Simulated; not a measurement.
Two free-standing sheets computed with an electronic-structure code: MoSi₂P₄ (MoSi2N4-type monolayer, relaxed with r2SCAN, a = 3.465 Å); ZnBr₂ (2H monolayer, relaxed with r2SCAN, a = 3.652 Å). These are one-electron levels of isolated sheets against the vacuum level; interface dipoles and quasiparticle corrections are left out. Computed values alone, no measurements; non-magnetic cells, some hypothetical.

```json
{"level": "PBE", "MoSi2P4 valence top (eV)": "-5.26", "MoSi2P4 conduction bottom (eV)": "-4.59", "ZnBr2 valence top (eV)": "-6.73", "ZnBr2 conduction bottom (eV)": "-4.05"}
{"level": "r2SCAN", "MoSi2P4 valence top (eV)": "-5.42", "MoSi2P4 conduction bottom (eV)": "-4.68", "ZnBr2 valence top (eV)": "-7.11", "ZnBr2 conduction bottom (eV)": "-3.84"}
{"level": "HSE06", "MoSi2P4 valence top (eV)": "-5.57", "MoSi2P4 conduction bottom (eV)": "-4.60", "ZnBr2 valence top (eV)": "-7.52", "ZnBr2 conduction bottom (eV)": "-3.67"}
{"level": "PBE0", "MoSi2P4 valence top (eV)": "-5.88", "MoSi2P4 conduction bottom (eV)": "-4.32", "ZnBr2 valence top (eV)": "-7.89", "ZnBr2 conduction bottom (eV)": "-3.35"}
```

(1) Work out the band offsets of the pair with HSE06.

(2) Which type of alignment is that, and where do carriers collect?

(3) What is the lattice mismatch?

(4) Do the edges of ZnBr₂ straddle the water redox levels at pH 0, −4.44 and −5.67 eV?

Answers

(1) Valence offset: -5.57 − (-7.52) = 1.95 eV, with MoSi₂P₄ on top. Conduction offset: |-4.60 − (-3.67)| = 0.93 eV, with MoSi₂P₄ lower.

(2) Type I: both edges of MoSi₂P₄ lie inside the gap of ZnBr₂, so electrons and holes collect in MoSi₂P₄. All levels in the table give this type.

(3) (3.652 − 3.465)/3.465 = +5.4 %, so a stack forms a moiré pattern or strains both layers.

(4) The conduction bottom, -3.67 eV, lies 0.77 eV above H⁺/H₂, and the valence top, -7.52 eV, 1.85 eV below O₂/H₂O: yes, before overpotentials and solvation.

Spin-orbit coupling is left out.

The meshes of the hybrids are coarse, so their gaps aren't converged to the digits shown.

For some runs the program warns that the potential is rough where the density is thin, which bears on the empty states there.

Wall-clock times with 3 to 7 atoms in the input: PBE band structure (2 runs), 5.1 to 10 s each; r2SCAN single point (2 runs), 8.1 to 20 s each; PBE relaxation (2 runs), 19 to 50 s each; r2SCAN relaxation (2 runs), 28 to 58 s each; PBE0 single point (2 runs), 94 s to 2.4 min each; HSE06 single point (2 runs), 97 s to 2.4 min each. They ran on 4 threads of AMD EPYC 9R45 (Zen 5) or Arm Neoverse N1. Launch command: `dft run input.yaml --threads 4 --pin off --max-ram 5529MiB --backend cpu --events-out ev --progress --plain --runs-dir out`. This isn't a like-for-like benchmark. The hosts were shared, so the times are rough. The program was a development build.
